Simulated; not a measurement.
Below is a relaxed structure of SiO2. The cell was found from a structure generator's guess, not taken from experiment.

The calculation used DFT PBE+D3(BJ), scalar-relativistic, plane waves, PAW. Cutoff 420 eV, Γ-centred mesh, Gaussian smearing, no spin polarisation.

```xyz
3
Lattice="1.3428 0.7752 4.9001 -1.3428 0.7752 4.9001 0.0000 -1.5505 4.9001" Properties=species:S:1:pos:R:3 pbc="T T T"
Si    0.0000    0.0000    7.3502
O     0.0000    0.0000   13.1669
O     0.0000    0.0000    1.5335
```

The zero of energy is the elements' standard structures at the same level (O₂ as a molecule); no fitted shifts are applied.

Question: Find its symmetry and describe it.

Answer: R-3m (No. 166). Conventional cell: a = 2.686 Å, c = 14.700 Å. Around Si lie 6 O at 1.80 Å; around O lie 3 Si at 1.80 Å.

Question: What is its formation energy per atom?

Answer: −2.527 eV/atom. Whether it is stable depends on the other phases of the system, which aren't compared here.

Question: Is it a metal?

Answer: No, the gap on the 12×12×12 mesh is 6.20 eV.

The last run used a 12×12×12 mesh for its 3-atom cell and Gaussian smearing of 0.02 eV. Kohn–Sham gaps at this level usually fall short of measured ones. A later test with randomly moved atoms led to a structure 10 meV/atom lower, so this end is a saddle point or a shallow minimum.

Wall-clock times with 3 atoms in the input, where recorded: PBE+D3(BJ) single point, 0.5 s; PBE+D3(BJ) cell relaxation (2 runs), 5.7 to 14 s each. They ran on one thread of AMD EPYC 9R45 (Zen 5). This isn't a like-for-like benchmark. The hosts were shared, so the times are rough. The program was a development build.
